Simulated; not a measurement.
Level of theory: DFT PBE, scalar-relativistic, plane waves, PAW. Cutoff 420 eV, Γ-centred meshes of about 0.25 Å⁻¹ or finer for metals and 0.3 Å⁻¹ for insulators (2π included), Gaussian smearing. No spin polarisation.

Temperature and zero-point effects are left out.

Compare these two cells of Ga₂Sn₂O₃, each relaxed at this level.

A.

```cif
data_structure
_symmetry_space_group_name_H-M 'I2_13'
_symmetry_Int_Tables_number 199
_cell_length_a 8.9867
_cell_length_b 8.9867
_cell_length_c 8.9867
_cell_angle_alpha 90.000
_cell_angle_beta 90.000
_cell_angle_gamma 90.000
_cell_volume 725.78
loop_
_atom_site_label
_atom_site_type_symbol
_atom_site_symmetry_multiplicity
_atom_site_Wyckoff_symbol
_atom_site_fract_x
_atom_site_fract_y
_atom_site_fract_z
_atom_site_occupancy
Ga1 Ga 8 a 0.97425 0.47424 0.02576 1
Sn1 Sn 8 a 0.28155 0.21845 0.78155 1
O1 O 12 b 0.50000 0.25000 0.87474 1
```

B.

```cif
data_structure
_symmetry_space_group_name_H-M 'R-3m:H'
_symmetry_Int_Tables_number 166
_cell_length_a 3.1081
_cell_length_b 3.1081
_cell_length_c 43.3597
_cell_angle_alpha 90.000
_cell_angle_beta 90.000
_cell_angle_gamma 120.000
_cell_volume 362.74
loop_
_atom_site_label
_atom_site_type_symbol
_atom_site_symmetry_multiplicity
_atom_site_Wyckoff_symbol
_atom_site_fract_x
_atom_site_fract_y
_atom_site_fract_z
_atom_site_occupancy
Ga1 Ga 6 c 0.00000 0.00000 0.69898 1
Sn1 Sn 6 c 0.33333 0.66667 0.80107 1
O1 O 6 c 0.66667 0.33333 0.71566 1
O2 O 3 a 0.00000 0.00000 0.00000 1
```

Problem. Which form is favoured at zero pressure, and by what margin per atom?

Solution. B is lower, by 161 meV/atom. A has space group I2_13 (No. 199), 25.9 Å³/atom and a gap of 1.52 eV on its mesh; B has space group R-3m (No. 166), 17.3 Å³/atom and no gap. Counting O atoms around Ga and Sn (those within 1.25 times the shortest such distance or 1.15 times the sum of covalent radii, 1.27 where that leaves under three; a plus sign parts nearer from farther groups; the shortest distance is added where it exceeds 1.18 times the sum of covalent radii), A has Ga 3, Sn 3 and B has Ga 3+3, Sn 3 from 4.1 Å. Both come from trial cells of a structure search.

No dispersion correction is applied, so the spacing and binding between layers, chains or molecules are poorly described (R-3m), and this can change margins and order among such cells. Kohn–Sham gaps at this level usually fall short of measured ones. Cells relaxed within their symmetry can be saddle points.

Of two of the runs behind this (PBE cell relaxation; inputs of 7 to 14 atoms), the shorter took 4.2 min of wall time and the longer 7.7 min, on one thread of Arm Neoverse V2. Launch command: `dft run input.yaml --threads 1 --pin off --max-ram 2560MiB --backend cpu --events-out ev --progress --plain --runs-dir out`. The hosts were shared, and the program was a development build.
